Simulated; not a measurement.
An input:

```yaml
crystal:
  lattice:
    - [-1.4991761207, 1.4991761207, 1.4991761207]
    - [1.4991761207, -1.4991761207, 1.4991761207]
    - [1.4991761207, 1.4991761207, -1.4991761207]
  atoms:
    - { symbol: V, position: [0.0, 0.0, 0.0] }
hamiltonian:
  xc: pbe
  pseudopotentials:
    kind: paw_fr
    paw:
      V: "pseudopotentials/V.paw"
basis:
  ecutwfc: 420
  fft_grid_basis: typed
kpoints:
  mp_grid: { grid: [15, 15, 15], shift: [0, 0, 0] }
magnetization:
  noncollinear: true
  spin_orbit: true
scf:
  occupations: { method: fermi_dirac, width: 0.1 }
```

and its output:

```
Engine: dft, x86_64-unknown-linux-gnu
Pseudopotentials: kind: paw_fr
Pseudopotential: V, paw_fr, valence charge 13, recommended cutoff 420 eV (normal) 
Functional definition: PBE
  parameter kappa = 0.804
  parameter beta = 0.06672455060314922
  exchange = pbe_x(kappa = kappa, mu = beta*pi^2/3)
  correlation = pbe_c(beta = beta)
non-collinear run that drives no moment, with spin-orbit: no starting moment large enough to seed its density (crystal.atoms[].spin), no starting occupations that ask for one, no magnetisation constraint and no magnetic field, so the semilocal B_xc is pinned to zero
Crystal: 1 atoms, lattice volume = 13.478 Å³
Basis set: ecut = 420 eV, 249 PW (Γ)
Bands: 22, of which v1, the nominal top of the filled ones, is band 13 counted from 1 (12 counted from 0)
Symmetry: 48 space group operations + 48 with time reversal
Magnetic group: BNS 229.141 (UNI 1643), of the structure as read, at distance tolerance 2.4e-5 Å
k-points: 120 of 3375
Projection manifold: j_resolved (fully-relativistic pseudo-atomic orbitals)
Non-local potential: V, projectors of the file, l = 0: 3, l = 1: 4, l = 2: 6, l = 3: 2
PAW form: soft (Blöchl's): semilocal exchange-correlation on the pseudo side does not see the compensation charge
PAW one-centre angular grid: V, 590 points (default); XC on 64 Gauss nodes
Initial density: superposition of atomic densities (chi_scale 0.1, normalization cell)
Initial wavefunctions: pseudopotential atomic-orbital guess
Functional: x = pbe(κ = 0.804, μ = 0.2195149727645171), c = pbe(β = 0.06672455060314922)
SCF iter   1: F=—  HF=-2912.816319 eV  |F-HF|=—  |Δ(HF+E_count)|=         —  Δρ=8.79e-2  dr2=9.43e-1  dr2_m=0.00e0 (ungated)  ethr=3.10e-3  |M|=0.00e0 ∫|m|=0.00e0 μB  |m|>n=0.0e0 m-floor=0.0e0 τ_xc=0.0e0  β_m=0.30  ⟨swp⟩=6.3  Hψ=6790  notcnv=0
SCF iter   2: F=—  HF=-2912.535440 eV  |F-HF|=—  |Δ(HF+E_count)|=   2.81e-1  Δρ=2.04e-2  dr2=3.34e-2  dr2_m=0.00e0 (ungated)  ethr=3.10e-3  |M|=0.00e0 ∫|m|=0.00e0 μB  |m|>n=0.0e0 m-floor=0.0e0 τ_xc=0.0e0  β_m=0.33  ⟨swp⟩=2.9  Hψ=2943  notcnv=0  defer=232
SCF iter   3: F=—  HF=-2912.530810 eV  |F-HF|=—  |Δ(HF+E_count)|=   4.63e-3  Δρ=1.24e-2  dr2=5.46e-3  dr2_m=0.00e0 (ungated)  ethr=2.57e-4  |M|=0.00e0 ∫|m|=0.00e0 μB  |m|>n=0.0e0 m-floor=0.0e0 τ_xc=0.0e0  β_m=0.66  ⟨swp⟩=2.0  Hψ=1820  notcnv=0  defer=232
SCF iter   4: F=—  HF=-2912.533073 eV  |F-HF|=—  |Δ(HF+E_count)|=   2.26e-3  Δρ=1.18e-3  dr2=6.06e-5  dr2_m=0.00e0 (ungated)  ethr=4.20e-5  |M|=0.00e0 ∫|m|=0.00e0 μB  |m|>n=0.0e0 m-floor=0.0e0 τ_xc=0.0e0  β_m=0.81  ⟨swp⟩=2.6  Hψ=2200  notcnv=0  defer=232
SCF iter   5: F=—  HF=-2912.533129 eV  |F-HF|=—  |Δ(HF+E_count)|=   5.64e-5  Δρ=2.92e-4  dr2=8.48e-6  dr2_m=0.00e0 (ungated)  ethr=4.66e-7  |M|=0.00e0 ∫|m|=0.00e0 μB  |m|>n=0.0e0 m-floor=0.0e0 τ_xc=0.0e0  β_m=0.79  ⟨swp⟩=2.3  Hψ=1842  notcnv=0  defer=232
SCF iter   6: F=-2912.533126 eV  HF=-2912.533126 eV  |F-HF|=3.58e-10  |Δ(HF+E_count)|=   2.64e-6  Δρ=2.27e-6  dr2=4.00e-10  dr2_m=0.00e0 (ungated)  ethr=7.69e-10  |M|=0.00e0 ∫|m|=0.00e0 μB  |m|>n=0.0e0 m-floor=0.0e0 τ_xc=0.0e0  ⟨swp⟩=1.1  Hψ=3812  notcnv=0
SCF 1 converged in 6 iterations: F = -2912.533126 eV  dr2 = 4.00e-10
SCF converged after 6 iterations
Magnetization: |M| = 0.0000 μB,  M = (+0.0000, +0.0000, +0.0000) μB
Absolute magnetization: 0.0000 μB (∫|m|)
  site 0: m = (+0.0000, +0.0000, +0.0000) μB, |m| = 0.0000 μB  (R = 1.07 Å)
Free energy (F): -2912.533126 eV
Harris-Foulkes:  -2912.533126 eV  (|F-HF|=3.58e-10)
Internal energy: -2912.477742 eV  (E = F + TS)
E sigma→0 (E₀):  -2912.505434 eV
Entropy (-TS):   -0.055385 eV (-55.385 meV/atom)
Fermi energy:    16.546754 eV
--- Per-component energies (eV) ---
  E_band       = -144.482181
  E_kinetic    = 336.462856
  E_local      = -894.212311  (includes V_loc(G=0)·N_el)
  E_nonlocal   = -45.599932
  E_hartree    = 411.049814
  E_xc         = -130.519045
  E_vxc        = -165.472422  (∫ρ·V_xc dr)
  E_paw        = -1112.811469  (= ΣΔE_a)
  E_vpaw       = -197.760976  (= ΣTr[D̂ρ^β])
  E_aug_tail   = 0.000255  (compensation charges beyond the density's cutoff)
  E_ewald      = -1476.847910
  E_smearing   = -0.055385  (= −TS)
  E_closure    = 0.000000  (closes the sum)
  Σ components = -2912.533126   (vs F -2912.533126, Δ=0.00e0)
```

Cost: the run behind this took 7.3 s of wall time on one thread (processor not recorded). The program was a development build.
